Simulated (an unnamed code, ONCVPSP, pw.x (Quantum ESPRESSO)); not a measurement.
# From atom to crystal: ONCV potential for B

B (Z = 5), optimised norm-conserving Vanderbilt (ONCV), made with ONCVPSP 4.0.1 (PBEsol, scalar-relativistic). Core [He], reference 2s2 2p1. Waves: 2s: rc 1.70 bohr, ncon 4, nbas 9, qcut 5 1/bohr, 2 projectors, debl 3.1 Ha; 2p: rc 1.70 bohr, ncon 4, nbas 9, qcut 6.6 1/bohr, local; d scattering state at 0.11 Ha: rc 1.85 bohr, ncon 3, nbas 7, qcut 4.5 1/bohr, 2 projectors, debl 2.5 Ha. Local part: the p channel. Core correction: polynomial model core, fcfact 0.2.

Crystal test: bcc B in pw.x 7.5, no spin, 18³ k-points, Fermi–Dirac smearing 0.01 Ry, cutoffs 50/200 Ry. The reference is all-electron LAPW (unnamed code) with the same functional, mesh and smearing; V0 and B0 come from Birch–Murnaghan fits to the pressures at five volumes. Errors are pseudo minus all-electron; Δ is the rms difference of the E(V) curves that follow from these fits, minima aligned, over ±6 % about the mean V0. Mesh and smearing are coarse, so the numbers serve the comparison and aren't converged zero-temperature values; the lattice is a test structure that the element need not adopt.

All-electron: a0 = 2.298 Å (V0 = 6.07 Å³/atom), B0 = 237.8 GPa.

**Question.** How far does the potential miss the all-electron equation of state?

**Answer.** mean pressure error (GPa): +0.34; a0 (Å): 2.299; a0 error (%): +0.05; B0 error (%): -1.0; Δ (meV/atom): 0.5.

| V (Å³/atom) | P all-electron (GPa) | P pseudo (GPa) |
| --- | --- | --- |
| 5.793 | 12.35 | 12.64 |
| 5.946 | 5.20 | 5.53 |
| 6.098 | -1.07 | -0.72 |
| 6.250 | -6.52 | -6.15 |
| 6.403 | -11.24 | -10.87 |

**Question.** At the middle volume, how do free energy and pressure move when the wave cutoff is lowered (ecutrho kept at four times it)?

**Answer.**

| cutoff (Ry) | shift of F (meV/atom) | shift of P (GPa) |
| --- | --- | --- |
| 22 | +200.9 | -15.13 |
| 30 | +22.9 | -3.38 |
| 40 | +0.5 | -0.06 |

Input at the middle volume:

```
&control
  calculation='scf', prefix='x', pseudo_dir='./', outdir='./tmp', tstress=.true., disk_io='none'
/
&system
  ibrav=0, nat=1, ntyp=1, ecutwfc=50, ecutrho=200, nbnd=8,
  occupations='smearing', smearing='fd', degauss=0.01
/
&electrons
  conv_thr=1e-09, mixing_beta=0.4, electron_maxstep=70
/
ATOMIC_SPECIES
B 1.0 B.UPF
CELL_PARAMETERS angstrom
  -1.15091295 1.15091295 1.15091295
  1.15091295 -1.15091295 1.15091295
  1.15091295 1.15091295 -1.15091295
ATOMIC_POSITIONS crystal
B 0.0000 0.0000 0.0000
K_POINTS automatic
18 18 18 0 0 0
```

```bash
pw.x < B.scf.in > B.scf.out
```

Lines of the output:

```
Message from routine setup:
     using ibrav=0 with symmetry is DISCOURAGED, use correct ibrav instead
     lattice parameter (alat)  =       3.7671  a.u.
     unit-cell volume          =      41.1513 (a.u.)^3
     number of electrons       =         3.00
     number of Kohn-Sham states=            8
     kinetic-energy cutoff     =      50.0000  Ry
     charge density cutoff     =     200.0000  Ry
     scf convergence threshold =      1.0E-09
     Exchange-correlation= PBESOL
     number of k points=   195  Fermi-Dirac smearing, width (Ry)=  0.0100
     iteration #  1     ecut=    50.00 Ry     beta= 0.40
     total energy              =      -6.01476553 Ry
     estimated scf accuracy    <       0.00019787 Ry
     iteration #  2     ecut=    50.00 Ry     beta= 0.40
     total energy              =      -6.01477264 Ry
     estimated scf accuracy    <       0.00006526 Ry
     iteration #  3     ecut=    50.00 Ry     beta= 0.40
     total energy              =      -6.01477627 Ry
     estimated scf accuracy    <       0.00000047 Ry
     iteration #  4     ecut=    50.00 Ry     beta= 0.40
     the Fermi energy is    13.7802 ev
!    total energy              =      -6.01477632 Ry
     estimated scf accuracy    <          9.8E-10 Ry
     smearing contrib. (-TS)   =      -0.00100786 Ry
     The total energy is F=E-TS. E is the sum of the following terms:
     one-electron contribution =       4.20301499 Ry
     hartree contribution      =       0.01603213 Ry
     xc contribution           =      -2.70305638 Ry
     ewald contribution        =      -7.52975920 Ry
     convergence has been achieved in   4 iterations
          total   stress  (Ry/bohr**3)                   (kbar)     P=       -7.17
     Message from routine punch:
     Nothing written, as per user request (disk_io='none')
```

The 8 pw.x runs together took about 18 s on one core of a shared server CPU.
